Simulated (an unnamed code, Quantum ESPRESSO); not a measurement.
# GaP (F-43m): Raman and infrared activity, part 2 of 3

Aim: Raman and infrared lines of GaP (F-43m).

Quantum ESPRESSO 8.0 development, patched; DFT LDA, scalar-relativistic, plane waves, PseudoDojo norm-conserving pseudopotentials.

So far, gap on the k-mesh (eV): step 2 (a probe with smearing) 1.50; step 3 (relaxing the cell and atoms) 1.41; step 4 (self-consistent run for the response) 1.39. The relaxed cell has a = 5.387 Å (conventional setting).

## Step 5: Linear response at Γ

At q = 0 one unit cell holds all displacements; symmetry groups them into irreducible representations that are solved one by one. The response to a field gives ε∞ and the Born charges, which polar modes need. Third-order response adds the Raman tensors.

Contents of ph.in:

```
phonons
 &inputph
    prefix='x',
    outdir='./tmp',
    fildyn='g.dyn',
    tr2_ph=1.0d-18,
    epsil=.true.,
    lraman=.true.,
    elop=.true.,
 /
0.000000000000 0.000000000000 0.000000000000
```

Run with:

```console
$ OMP_NUM_THREADS=1 mpirun -n 4 ph.x -nk 4 -in ph.in > ph.out
```

Log:

```text
[banners, grids, parts of the stress and lines that vanish by symmetry left out]
[banner, memory and clock lines left out]
Program PHONON v.8.0dev

     Dynamical matrices for q-points given in input
     (   1q-points):
       N         xq(1)         xq(2)         xq(3)
       1   0.000000000   0.000000000   0.000000000

     ./tmp/x.save/

     IMPORTANT: XC functional enforced from input :
     Exchange-correlation= PW
                           (   1   4   0   0   0   0   0)
     Any further DFT definition will be discarded
     Please, verify this is what you really want

     G-vector sticks info

     Reading collected, re-writing distributed wavefunctions in ./tmp/

     Number and degeneracy of irreps per q-point
       N         xq(1)         xq(2)         xq(3)   N irreps
       1   0.000000000   0.000000000   0.000000000       2
        3   3

     Calculation of q =    0.0000000   0.0000000   0.0000000

     phonons

     bravais-lattice index     =            2
     lattice parameter (alat)  =      10.1806  a.u.
     unit-cell volume          =     263.7901 (a.u.)^3
     number of atoms/cell      =            2
     number of atomic types    =            2
     kinetic-energy cut-off    =      80.0000  Ry
     charge density cut-off    =     320.0000  Ry
     convergence threshold     =      1.0E-18
     beta                      =       0.7000
     number of iterations used =            4
     Exchange-correlation= PW
                           (   1   4   0   0   0   0   0)

     celldm(1)=   10.18059  celldm(2)=    0.00000  celldm(3)=    0.00000
     celldm(4)=    0.00000  celldm(5)=    0.00000  celldm(6)=    0.00000

     crystal axes: (cart. coord. in units of alat)
               a(1) = ( -0.5000  0.0000  0.5000 )
               a(2) = (  0.0000  0.5000  0.5000 )
               a(3) = ( -0.5000  0.5000  0.0000 )

     reciprocal axes: (cart. coord. in units 2 pi/alat)
               b(1) = ( -1.0000 -1.0000  1.0000 )
               b(2) = (  1.0000  1.0000  1.0000 )
               b(3) = ( -1.0000  1.0000 -1.0000 )

     Atoms inside the unit cell:

     Cartesian axes

     site n.  atom      mass           positions (alat units)
        1  Ga     69.7230   tau(    1) = (    0.00000    0.00000    0.00000  )
        2  P      30.9738   tau(    2) = (   -0.25000    0.25000    0.25000  )

     Computing dynamical matrix for
                    q = (   0.0000000   0.0000000   0.0000000 )

     25 Sym.Ops. (with q -> -q+G )

     G cutoff =  840.1094  (  25605 G-vectors)     FFT grid: ( 45, 45, 45)
     number of k points=    72
                       cart. coord. in units 2pi/alat
        k(    1) = (   0.0000000   0.0000000   0.0000000), wk =   0.0011574
        k(    2) = (  -0.0833333   0.0833333  -0.0833333), wk =   0.0092593
        k(    3) = (  -0.1666667   0.1666667  -0.1666667), wk =   0.0092593
        [... further k-points left out ...]

     PseudoPot. # 1 for Ga read from file:
     ./pseudo/Ga.upf
     Pseudo is Norm-conserving + core correction, Zval = 13.0

     PseudoPot. # 2 for P  read from file:
     ./pseudo/P.upf
     Pseudo is Norm-conserving + core correction, Zval =  5.0

     Mode symmetry, T_d (-43m)  point group:

     Electric field:
     Dielectric constant
     Born effective charges as d Force / d E
     Raman tensor
     Electro-optic tensor

     Atomic displacements:
     There are    2 irreducible representations

     Representation     1      3 modes -  To be done

     Representation     2      3 modes -  To be done

     Alpha used in Ewald sum =   2.8000

     Electric Fields Calculation

     The passes end when |ddv_scf|^2 is under  6.1E-20 (on this mesh; tr2_ph alone asks  1.0E-18)

      iter #   1   av.it.:   8.5
      thresh= 1.000E-02 alpha_mix =  0.700 |ddv_scf|^2 =  8.275E-08

      [... iterations left out ...]
      iter #   9   av.it.:  17.1
      thresh= 2.926E-11 alpha_mix =  0.700 |ddv_scf|^2 =  3.116E-21

     End of electric fields calculation

          Dielectric constant in cartesian axis

          (      10.788909905      -0.000000000       0.000000000 )
          (       0.000000000      10.788909905       0.000000000 )
          (       0.000000000      -0.000000000      10.788909905 )

          Effective charges (d Force / dE) in cartesian axis without acoustic sum rule applied (asr)

           atom    1  Ga    Mean Z*:        2.04566
      Ex  (        2.04566       -0.00000        0.00000 )
      Ey  (       -0.00000        2.04566       -0.00000 )
      Ez  (        0.00000       -0.00000        2.04566 )
           atom    2  P     Mean Z*:       -2.05623
      Ex  (       -2.05623       -0.00000       -0.00000 )
      Ey  (       -0.00000       -2.05623        0.00000 )
      Ez  (       -0.00000        0.00000       -2.05623 )

          Effective charges Sum: Mean:       -0.01057
             -0.01057       -0.00000       -0.00000
             -0.00000       -0.01057        0.00000
             -0.00000       -0.00000       -0.01057

          Effective charges (d Force / dE) in cartesian axis with asr applied:
           atom    1  Ga    Mean Z*:        2.05095
      E*x (        2.05095        0.00000        0.00000 )
      E*y (        0.00000        2.05095       -0.00000 )
      E*z (        0.00000       -0.00000        2.05095 )
           atom    2  P     Mean Z*:       -2.05095
      E*x (       -2.05095       -0.00000       -0.00000 )
      E*y (       -0.00000       -2.05095        0.00000 )
      E*z (       -0.00000        0.00000       -2.05095 )

     Calling punch_plot_e
     Writing on file  drho

     Computing Pc [DH,Drho] |psi>

     Derivative coefficient:  0.001000    Threshold: 1.00E-12
     Message from routine dhdrhopsi:
     some bands at k + dk did not converge to eth_ns: the Raman tensors may be inaccurate, compare with a run at another eth_ns or dek
     Non-scf  u_k: avg # of iterations = 19.6
     Non-scf Du_k: avg # of iterations = 42.5

          Dielectric constant from finite-differences

          (      10.788733350       0.000000000       0.000000000 )
          (       0.000000000      10.788733350       0.000000000 )
          (       0.000000000       0.000000000      10.788733350 )

              Electro-optic tensor is defined as
            the derivative of the dielectric tensor
              with respect to one electric field
                 units are Rydberg a.u.

            to obtain the static chi^2 multiply by 1/2

            to convert to pm/Volt multiply per 2.7502

          Electro-optic tensor in cartesian axis:

          (       0.000000000       0.000000000       0.000000000 )
          (       0.000000000       0.000000000     -74.571542010 )
          (      -0.000000000     -74.571542010      -0.000000000 )

          (      -0.000000000      -0.000000000     -74.571542010 )
          (      -0.000000000       0.000000000       0.000000000 )
          (     -74.571542010       0.000000000      -0.000000000 )

          (       0.000000000     -74.571542010       0.000000000 )
          (     -74.571542010       0.000000000       0.000000000 )
          (      -0.000000000      -0.000000000      -0.000000000 )

          Electro-optic tensor: contribution #   1

          (       0.000000000       0.000000000       0.000000000 )
          (       0.000000000      -0.000000000     -74.133061963 )
          (       0.000000000     -74.133061963       0.000000000 )

          (      -0.000000000       0.000000000     -74.133061963 )
          (       0.000000000       0.000000000      -0.000000000 )
          (     -74.133061963      -0.000000000       0.000000000 )

          (       0.000000000     -74.133061963       0.000000000 )
          (     -74.133061963      -0.000000000       0.000000000 )
          (       0.000000000       0.000000000       0.000000000 )

          Electro-optic tensor: contribution #   2

          (       0.000000000       0.000000000      -0.000000000 )
          (       0.000000000       0.000000000      -0.438480046 )
          (       0.000000000      -0.438480046      -0.000000000 )

          (       0.000000000       0.000000000      -0.438480046 )
          (       0.000000000       0.000000000       0.000000000 )
          (      -0.438480046       0.000000000      -0.000000000 )

          (      -0.000000000      -0.438480046      -0.000000000 )
          (      -0.438480046      -0.000000000      -0.000000000 )
          (       0.000000000      -0.000000000      -0.000000000 )

     Computing Second order response

      iter #   1   av.it.:  13.6
      thresh= 1.000E-02 alpha_mix =  0.700 |ddv_scf|^2 =  8.941E-07

      [... iterations left out ...]
      iter #  13   av.it.:  18.8
      thresh= 1.794E-11 alpha_mix =  0.700 |ddv_scf|^2 =  2.161E-21

          Raman tensor (au^-1) in cartesian axis

           atom      1
          (      -0.000000000       0.000000000      -0.000000000 )
          (       0.000000000       0.000000000       1.631518633 )
          (      -0.000000000       1.631518633      -0.000000000 )

          (      -0.000000000      -0.000000000       1.631518633 )
          (      -0.000000000       0.000000000      -0.000000000 )
          (       1.631518633       0.000000000      -0.000000000 )

          (       0.000000000       1.631518633       0.000000000 )
          (       1.631518633      -0.000000000       0.000000000 )
          (       0.000000000       0.000000000       0.000000000 )

           atom      2
          (      -0.000000000      -0.000000000       0.000000000 )
          (      -0.000000000      -0.000000000      -1.635326237 )
          (      -0.000000000      -1.635326237       0.000000000 )

          (       0.000000000       0.000000000      -1.635326237 )
          (      -0.000000000      -0.000000000       0.000000000 )
          (      -1.635326237      -0.000000000       0.000000000 )

          (      -0.000000000      -1.635326237       0.000000000 )
          (      -1.635326237      -0.000000000      -0.000000000 )
          (       0.000000000      -0.000000000       0.000000000 )

     Raman tensor (A^2)

     atom #    1    pol.  1
     -0.282802438190E-14      0.609112943794E-14     -0.935423449397E-14
      0.543850842673E-14      0.435080674138E-14      0.959053556360E+01
     -0.543850842673E-14      0.959053556360E+01     -0.935423449397E-14
     atom #    1    pol.  2
     -0.761391179742E-14     -0.217540337069E-15      0.959053556360E+01
     -0.870161348277E-15      0.870161348277E-15     -0.348064539311E-14
[...]
atom #    1    pol.  3
[...]
atom #    2    pol.  1
[...]
atom #    2    pol.  2
[...]
atom #    2    pol.  3
[...]
0.273964861996E-14     -0.143440659755E-14      0.665537468721E-14

     Representation #   1 modes #   1   2   3

     Self-consistent Calculation

     The passes end when |ddv_scf|^2 is under  6.1E-20 (on this mesh; tr2_ph alone asks  1.0E-18)

      iter #   1   av.it.:   7.9
      thresh= 1.000E-02 alpha_mix =  0.700 |ddv_scf|^2 =  4.595E-08

      [... iterations left out ...]
      iter #   8   av.it.:  17.6
      thresh= 2.081E-10 alpha_mix =  0.700 |ddv_scf|^2 =  2.847E-20

     End of self-consistent calculation

     Convergence has been achieved

     Representation #   2 modes #   4   5   6

     Self-consistent Calculation

     The passes end when |ddv_scf|^2 is under  6.1E-20 (on this mesh; tr2_ph alone asks  1.0E-18)

      iter #   1   av.it.:  11.6
      thresh= 1.000E-02 alpha_mix =  0.700 |ddv_scf|^2 =  3.171E-06

      [... iterations left out ...]
      iter #   9   av.it.:  17.0
      thresh= 1.651E-10 alpha_mix =  0.700 |ddv_scf|^2 =  5.263E-20

     End of self-consistent calculation

     Convergence has been achieved

     Number of q in the star =    1
     List of q in the star:
          1   0.000000000   0.000000000   0.000000000

          Dielectric constant in cartesian axis

          (      10.788909905      -0.000000000       0.000000000 )
          (       0.000000000      10.788909905       0.000000000 )
          (       0.000000000      -0.000000000      10.788909905 )

          Effective charges (d Force / dE) in cartesian axis without acoustic sum rule applied (asr)

           atom    1  Ga    Mean Z*:        2.04566
      Ex  (        2.04566       -0.00000        0.00000 )
      Ey  (       -0.00000        2.04566       -0.00000 )
      Ez  (        0.00000       -0.00000        2.04566 )
           atom    2  P     Mean Z*:       -2.05623
      Ex  (       -2.05623       -0.00000       -0.00000 )
      Ey  (       -0.00000       -2.05623        0.00000 )
      Ez  (       -0.00000        0.00000       -2.05623 )

          Effective charges Sum: Mean:       -0.01057
             -0.01057       -0.00000       -0.00000
             -0.00000       -0.01057        0.00000
             -0.00000       -0.00000       -0.01057

          Effective charges (d Force / dE) in cartesian axis with asr applied:
           atom    1  Ga    Mean Z*:        2.05095
      E*x (        2.05095        0.00000        0.00000 )
      E*y (        0.00000        2.05095       -0.00000 )
      E*z (        0.00000       -0.00000        2.05095 )
           atom    2  P     Mean Z*:       -2.05095
      E*x (       -2.05095       -0.00000       -0.00000 )
      E*y (       -0.00000       -2.05095        0.00000 )
      E*z (       -0.00000        0.00000       -2.05095 )

     Diagonalizing the dynamical matrix

     q = (    0.000000000   0.000000000   0.000000000 )

 **************************************************************************
     freq (    1) =       0.075904 [THz] =       2.531870 [cm-1]
     freq (    2) =       0.075904 [THz] =       2.531870 [cm-1]
     freq (    3) =       0.075904 [THz] =       2.531870 [cm-1]
     freq (    4) =      10.947563 [THz] =     365.171401 [cm-1]
     freq (    5) =      10.947563 [THz] =     365.171401 [cm-1]
     freq (    6) =      10.947563 [THz] =     365.171401 [cm-1]
 **************************************************************************

     Mode symmetry, T_d (-43m)  point group:

     freq (   1-   3) =          2.5  [cm-1]   --> T_2  G_15 P_4   I+R
     freq (   4-   6) =        365.2  [cm-1]   --> T_2  G_15 P_4   I+R
```

Numbers from this step:

```
miss of the charge sum rule                                       : 0.01057 e
largest acoustic frequency at the zone centre before the sum rule : 2.53 cm⁻¹
highest optical zone-centre mode (no LO-TO term)                  : 365.2 cm⁻¹
lowest optical zone-centre mode                                   : 365.2 cm⁻¹
mean high-frequency dielectric constant                           : 10.79
largest Born charge in size (third of the trace)                  : 2.056 e
```

Born charge (rows field, columns displacement), before the sum rule (e), principal values of the symmetric part by kind of site:

```
atom  atoms with these values    low  middle   high   mean
 Ga1                        1   2.05    2.05   2.05   2.05
  P2                        1  -2.06   -2.06  -2.06  -2.06
```

In full for Ga1:

```
2.05 0.00 0.00
0.00 2.05 0.00
0.00 0.00 2.05
```

High-frequency dielectric tensor:

```
10.79  0.00  0.00
 0.00 10.79  0.00
 0.00  0.00 10.79
```

The acoustic modes at Γ come out as far as 2.5 cm⁻¹ from zero, where they should vanish, a small numerical error; the Born charges miss their sum rule by 0.011 e, which is good.

## Step 6: Modes with the sum rule

A rigid shift of the crystal must cost nothing, but grids and finite bases break this; the acoustic sum rule is imposed before the matrix is diagonalised again. With Born charges the intensities follow, and the static dielectric tensor.

Contents of dynmat.in:

```
 &input
    fildyn='g.dyn',
    asr='simple',
    fileig='dynmat.eig',
    lperm=.true.,
 /
```

Run with:

```console
$ dynmat.x -in dynmat.in > dynmat.out
```

Log:

```text
[banner, memory and clock lines left out]
Program DYNMAT v.8.0dev

     Reading Dynamical Matrix from file g.dyn
     ...Force constants read
     ...epsilon and Z* read
     ...Raman cross sections read
     A direction for q was not specified:TO-LO splitting will be absent

     Polarizability (A^3 units)
     multiply by 0.234578 for Clausius-Mossotti correction (not under assume_isolated = 'mt')
        30.449929    0.000000    0.000000
        -0.000000   30.449929   -0.000000
         0.000000    0.000000   30.449929

     IR activities are in (D/A)^2/amu units
     Raman activities are in A^4/amu units
     multiply Raman by 0.003028 for Clausius-Mossotti correction (not under assume_isolated = 'mt')

# mode   [cm-1]    [THz]      IR          Raman   depol.fact
    1     -0.00   -0.0000    0.0000         0.0001    0.7500
    2     -0.00   -0.0000    0.0000         0.0001    0.7500
    3      0.00    0.0000    0.0000         0.0001    0.7500
    4    365.17   10.9474    4.5250        90.3551    0.7500
    5    365.17   10.9474    4.5250        90.3551    0.7500
    6    365.17   10.9474    4.5250        90.3551    0.7500

Electronic dielectric permittivity tensor (relative, adimensional)
        10.788910    0.000000    0.000000
        -0.000000   10.788910   -0.000000
         0.000000    0.000000   10.788910

 ... with zone-center polar mode contributions
        12.640435    0.000000    0.000000
         0.000000   12.640435   -0.000000
         0.000000   -0.000000   12.640435
```

Numbers from this step:

- mean static dielectric constant: 12.64

Unit eigenvectors of the mass-weighted matrix after the sum rule; no LO-TO term. Modes at Γ, with each element's share of the kinetic energy:

```
mode  frequency (cm⁻¹)  symmetry  Ga %  P %
   1               0.0  acoustic    69   31
   2               0.0  acoustic    69   31
   3               0.0  acoustic    69   31
   4             365.2        T2    31   69
   5             365.2        T2    31   69
   6             365.2        T2    31   69
```

Displacements in mode 5 (365.2 cm⁻¹), the largest set to 1:
```
Ga1  0.00  0.28 -0.44
P2   0.01 -0.64  1.00
```

Degenerate modes summed, no LO-TO term. Infrared lines, with heights relative to the strongest:

```csv
position (cm⁻¹),lines merged,label,"IR intensity, relative"
365,3,T2,100
```

Degenerate modes summed. Lines of the Raman spectrum (strongest = 100):

```csv
position (cm⁻¹),lines merged,label,"Raman activity, relative"
365,3,T2,100
```

Static dielectric tensor (ions relaxed, fixed cell):

```
12.64  0.00  0.00
 0.00 12.64  0.00
 0.00  0.00 12.64
```

The rule moves no optical mode by more than 0.1 cm⁻¹.

## Step 7: Sum rules set otherwise: a sum rule for molecules or wires on a crystal

This rule also removes rotations, which suits molecules and not a crystal; it is tried to see the harm.

Contents of dynmat.in:

```
 &input
    fildyn='g.dyn',
    asr='zero-dim',
    fileig='dynmat.eig',
    lperm=.true.,
 /
```

Run with:

```console
$ dynmat.x -in dynmat.in > dynmat.out
```

Log:

```text
[banner, memory and clock lines left out]
Program DYNMAT v.8.0dev

     Reading Dynamical Matrix from file g.dyn
     ...Force constants read
     ...epsilon and Z* read
     ...Raman cross sections read
     Warning: this looks like a crystal, not a molecule in a box: use asr = 'crystal'
     Acoustic Sum Rule: || Z*(ASR) - Z*(orig)|| =    1.294040E-02
     Acoustic Sum Rule: ||dyn(ASR) - dyn(orig)||=    6.122510E-01
     Message from routine dynmat:
     WARNING: the charges keep any dipole. Ignore the strengths of the modes set to zero; with q typed a rigid rotation may get a frequency
     A direction for q was not specified:TO-LO splitting will be absent

     Polarizability (A^3 units)
     multiply by 0.234578 for Clausius-Mossotti correction (not under assume_isolated = 'mt')
        30.449929    0.000000    0.000000
        -0.000000   30.449929   -0.000000
         0.000000    0.000000   30.449929

     IR activities are in (D/A)^2/amu units
     Raman activities are in A^4/amu units
     multiply Raman by 0.003028 for Clausius-Mossotti correction (not under assume_isolated = 'mt')

# mode   [cm-1]    [THz]      IR          Raman   depol.fact
    1     -0.00   -0.0000    0.2974         5.9679    0.7500
    2     -0.00   -0.0000    1.2125        24.1583    0.7500
    3     -0.00   -0.0000    0.6790        13.5051    0.7500
    4      0.00    0.0000    3.0028        59.9734    0.7500
    5      0.00    0.0000    3.8584        77.1058    0.7500
    6    365.18   10.9477    4.5250        90.3551    0.7500

Electronic dielectric permittivity tensor (relative, adimensional)
        10.788910    0.000000    0.000000
        -0.000000   10.788910   -0.000000
         0.000000    0.000000   10.788910

 ... with zone-center polar mode contributions
        11.406050   -0.617140   -0.617140
        -0.617140   11.406050    0.617140
        -0.617140    0.617140   11.406050
```

The program raised no error, yet the settings are not those of a careful run.

The fault: a sum rule for molecules or wires on a crystal; 2 optical modes are projected out to zero frequency, as if they were rotations, and the static dielectric tensor is spoilt.

For a crystal the rule has to be 'simple' or 'crystal'.

Zone-centre frequencies as printed; negative means imaginary. Modes:

| mode | frequency (cm⁻¹) |
| --- | --- |
| 1 | 0 |
| 2 | 0 |
| 3 | 0 |
| 4 | 0 |
| 5 | 0 |
| 6 | 365.2 |

[end of part 2 of 3]

[Host names and launcher messages were left out of these logs when they were recorded.]

[Logs are printed without paths, hosts, clocks, repeated set-up lines and the standing remarks that a program may print on its own settings, such as how far it seeks lower states.]

[Hosts, paths, dates, database ids (printed as entryN), source tags and the programs' standing remarks are cut or masked in the printed files.]
